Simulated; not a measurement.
**4 guesses for Mg₇Te and where they end**

All numbers below come from an electronic-structure code, DFT PBE, scalar-relativistic, plane waves, PAW. All cells share a 420 eV cutoff and Γ-centred k meshes spaced about 0.3 Å⁻¹ or finer (0.25 for metals, 2π included). No spin polarisation in the final relaxations.

Each guess was relaxed in cell and atoms at zero pressure, within the symmetry of its start. All energies are static (0 K, no zero-point motion). Coordination counts Mg atoms around Te (those within 1.25 times the shortest such distance or 1.15 times the sum of covalent radii; a plus sign parts nearer from farther groups).

| guess | made from | start group | V start (Å³/atom) | end group | V end (Å³/atom) | coordination at the end | gap on mesh (eV) | E over the lowest end (meV/atom) |
| --- | --- | --- | --- | --- | --- | --- | --- | --- |
| 1 | random cell | R-3m | 23.5 | Fm-3m | 23.6 | Te 12 | 0 | 0 |
| 2 | a cell proposed by chemical analogy | Im-3m | 18.3 | Im-3m | 23.8 | Te 8+6 | 0 | 85 |
| 3 | a cell proposed by chemical analogy | P-6m2 | 18.3 | P-6m2 | 23.6 | Te 12 | 0 | 39 |
| 4 | a cell proposed by chemical analogy | P6_3/mmc | 18.3 | ? | ? | ? | ? | ? |

Guess 4 as it starts:

```cif
data_structure
_symmetry_space_group_name_H-M 'P6_3/mmc'
_symmetry_Int_Tables_number 194
_cell_length_a 5.9300
_cell_length_b 5.9300
_cell_length_c 9.6100
_cell_angle_alpha 90.000
_cell_angle_beta 90.000
_cell_angle_gamma 120.000
_cell_volume 292.66
loop_
_atom_site_label
_atom_site_type_symbol
_atom_site_symmetry_multiplicity
_atom_site_Wyckoff_symbol
_atom_site_fract_x
_atom_site_fract_y
_atom_site_fract_z
_atom_site_occupancy
Mg1 Mg 6 g 0.50000 0.50000 0.00000 1
Mg2 Mg 6 h 0.83335 0.66670 0.75000 1
Mg3 Mg 2 d 0.66667 0.33333 0.25000 1
Te1 Te 2 a 0.00000 0.00000 0.50000 1
```

Q: Predict the end of this guess and its energy over the lowest end.

A: It ends in Mg and Te ordered on dhcp sites, space group P6_3/mmc (No. 194), with a = 6.331 Å, c = 10.865 Å, 23.6 Å³/atom and no gap; its coordination is Te 12. It lies 37 meV/atom over the lowest end, above guess 1 and within the noise of guess 3. Counting Mg atoms around Te, this end and the lowest (guess 1) both have Te 12.

```cif
data_structure
_symmetry_space_group_name_H-M 'P 1'
_symmetry_Int_Tables_number 1
_cell_length_a 6.3306
_cell_length_b 6.3306
_cell_length_c 10.8653
_cell_angle_alpha 90.000
_cell_angle_beta 90.000
_cell_angle_gamma 120.000
_cell_volume 377.11
loop_
_atom_site_label
_atom_site_type_symbol
_atom_site_fract_x
_atom_site_fract_y
_atom_site_fract_z
_atom_site_occupancy
Mg1 Mg 0.50000 0.50000 0.00000 1
Mg2 Mg 0.83109 0.66219 0.75000 1
Mg3 Mg 0.83109 0.16891 0.75000 1
Mg4 Mg 0.16891 0.83109 0.25000 1
Mg5 Mg 0.66219 0.83109 0.25000 1
Mg6 Mg 0.50000 0.00000 0.50000 1
Mg7 Mg 0.66667 0.33333 0.25000 1
Mg8 Mg 0.50000 0.00000 0.00000 1
Mg9 Mg 0.50000 0.50000 0.50000 1
Mg10 Mg 0.00000 0.50000 0.50000 1
Mg11 Mg 0.16891 0.33781 0.25000 1
Mg12 Mg 0.00000 0.50000 0.00000 1
Mg13 Mg 0.33781 0.16891 0.75000 1
Mg14 Mg 0.33333 0.66667 0.75000 1
Te1 Te 0.00000 0.00000 0.50000 1
Te2 Te 0.00000 0.00000 0.00000 1
```

Energies over the elements count from the elements' standard structures at the same level, with no fitted energy shifts.

Q: Is the lowest end bound against the elements?

A: Yes: its formation energy is −0.12 eV/atom. It lies below the elements, which doesn't yet make it stable against other compounds or structures.

For metals, differences of a few meV/atom aren't resolved. Spin–orbit coupling, which can matter for Te, is left out. The reference form of Te is held partly by dispersion forces, which this level lacks. With atoms moved at random, Fm-3m came back. Without a clear test, and held by symmetry: P6_3/mmc, P-6m2 and Im-3m. A lower structure may well exist outside this small set. Some structure types and database cells were kept out of the candidates from the start, so a known form may be missing.

Timing: 8 of the runs behind this (PBE cell relaxation; inputs of 8 to 16 atoms) needed 9.4 to 96 s of wall time each (median 19 s), on one thread of Intel Xeon 6975P-C (Granite Rapids). Launch command: `dft run input.yaml --threads 1 --pin off --max-ram 2560MiB --backend cpu --events-out ev --progress --plain --runs-dir out`. The hosts were shared with other jobs. The program was a development build.
